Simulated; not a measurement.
# Questions on the electronic state of CrPb3S4

The cell (8 atoms) is CrPb3S4 as a small unrelaxed cell with one substitutional d or f atom. One Pb of COD entry 9013400 is replaced by Cr, with no charge compensation.

```yaml
crystal:
  lattice:
    - [5.91430, 0.00000, 0.00000]
    - [0.00000, 5.91430, 0.00000]
    - [0.00000, 0.00000, 5.91430]
  atoms:
    - { symbol: Pb, position: [0.00000, 0.00000, 0.00000] }
    - { symbol: S, position: [0.50000, 0.00000, 0.00000] }
    - { symbol: Pb, position: [0.00000, 0.50000, 0.50000] }
    - { symbol: S, position: [0.50000, 0.50000, 0.50000] }
    - { symbol: Pb, position: [0.50000, 0.00000, 0.50000] }
    - { symbol: S, position: [0.00000, 0.00000, 0.50000] }
    - { symbol: Cr, position: [0.50000, 0.50000, 0.00000] }
    - { symbol: S, position: [0.00000, 0.50000, 0.00000] }
```

Atoms are numbered from 1 in the order listed.

Method: DFT, PBEsol, PAW, plane waves, scalar-relativistic (development build ahead of 0.2.0).

| Setting | Value |
| --- | --- |
| Plane-wave cutoff | 420 eV |
| k-point mesh | 3×3×3 (Γ-centred) |
| Occupations | Fermi–Dirac smearing, 0.05 eV |
| Valence electrons | 80 |

Site moments are integrals over atomic spheres and don't add up to the total.

With one magnetic atom in the cell its copies can only be parallel; orders in a larger cell may lie lower.

Orders that need a larger cell or non-collinear spins weren't tried.

In a plain SCF nothing is tried after convergence. Ends within 0.2 meV/atom and 0.1 μB count as one state.

Which state comes out lowest among 9 converged runs with various starts and settings? Give the order, the site moments and the gap.

Spin-polarised, site moments Cr7 3.90 μB, total 4.00 μB per cell, no gap on the k-mesh.

What is the energy gained by magnetism, per atom?

348 meV/atom (2.78 eV per cell); the unpolarised solution has no gap on the mesh and a pressure of -7.1 GPa against -5.4 GPa.

Launched as:
```sh
dft run input.yaml --threads 4 --pin off --max-ram 9216MiB --backend cpu --events-out ev --progress --plain --runs-dir out
```

Machine: 4 threads of Arm Neoverse V2 (shared host).

About how long does the run “usual moment scaled by 0.2, plain SCF [Cr7 0.60 μB]” take there, and how much memory does it need?

3.4 s, 0.54 GiB (13 iterations, 4 k-points after symmetry).
